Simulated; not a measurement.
## CrSe: one input, then a changed one

The cell was built from the zincblende type and relaxed in the same program; it needn't be a known or the stable phase. The listed cell was then made from it by scaling, straining or moving an atom.

First run: DFT, PBE, PAW with the program's default frozen-core files, scalar-relativistic.

Command: `dft run input.yaml --threads 1 --pin off --max-ram 3072MiB --backend cpu --events-out ev --progress --plain --runs-dir out` The run took 16 s on 1 thread of Arm Neoverse V1 (shared host).

```yaml
crystal:
  lattice:
    - [0.0, 2.854674722, 2.854674722]
    - [2.854674722, 0.0, 2.854674722]
    - [2.854674722, 2.854674722, 0.0]
  atoms:
    - { symbol: Cr, position: [0.0, 0.0, 0.0], spin: 3.0 }
    - { symbol: Se, position: [0.25, 0.25, 0.25] }
magnetization:
  spin_polarized: true
kpoints:
  mp_grid: { grid: [10, 10, 10] }
scf:
  occupations: { method: fermi_dirac, width: 0.08 }
hamiltonian:
  xc: pbe
  pseudopotentials: { kind: paw }
output:
  forces: true
  stress: true
  eigenvalues: true
  efg: { contact_densities: true }
```

Result: converged; pressure 3.34 GPa; moment 4.00 μB; 12 SCF iterations.

The input is then changed:

```diff
@@ -13,4 +13,5 @@
 scf:
   occupations: { method: fermi_dirac, width: 0.08 }
+  convergence: { dr2_threshold: 1.0e-08 }
 hamiltonian:
   xc: pbe
@@ -21,3 +22,5 @@
   eigenvalues: true
   efg: { contact_densities: true }
+basis:
+  ecutwfc: "200 eV"
```

(1) Predict the outcome of the changed run.

Answers

(1) It converged; energy at zero smearing +5616.6 meV/atom from the first run; pressure 4.05 GPa; moment 4.00 μB; 13 SCF iterations.
